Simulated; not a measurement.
**Stability test of a Zr₂Ta cell**

Computed with DFT PBE, scalar-relativistic, plane waves, PAW. Plane waves to 420 eV, a k mesh through Γ of 12×12×12 on the computed 3-atom cell and Gaussian smearing (0.10 eV); no spin polarisation.

The cell below (3 atoms, Fm-3m (No. 225)) is relaxed within its symmetry. It is a trial structure, and others of Zr₂Ta can lie lower.

```xyz
3
Lattice="0.0000 3.3049 3.3049 3.3049 0.0000 3.3049 3.3049 3.3049 0.0000" Properties=species:S:1:pos:R:3 pbc="T T T"
Zr    1.6524    1.6524    1.6524
Zr    4.9573    4.9573    4.9573
Ta    0.0000    0.0000    0.0000
```

For the test a repeat of it with 6 atoms was strained at random by about 1.5 %, the atoms were moved at random (σ = 0.15 Å), and all was relaxed without symmetry on a coarse k mesh with 0.1 eV smearing.

The k mesh leaves about 4 meV/atom of noise in metals. Spin–orbit coupling is left out.

Question: Is the structure stable against such a distortion?

Answer: It returns to Fm-3m (No. 225), within 1 meV/atom of the start's energy. So it is a local minimum, stable against the distortions that fit this cell and this draw; softer or longer ones aren't excluded.

Cost: 3 runs of about 8.3 core-minutes in all, on Intel Xeon Platinum 8259CL (Skylake/Cascade Lake) (shared hosts).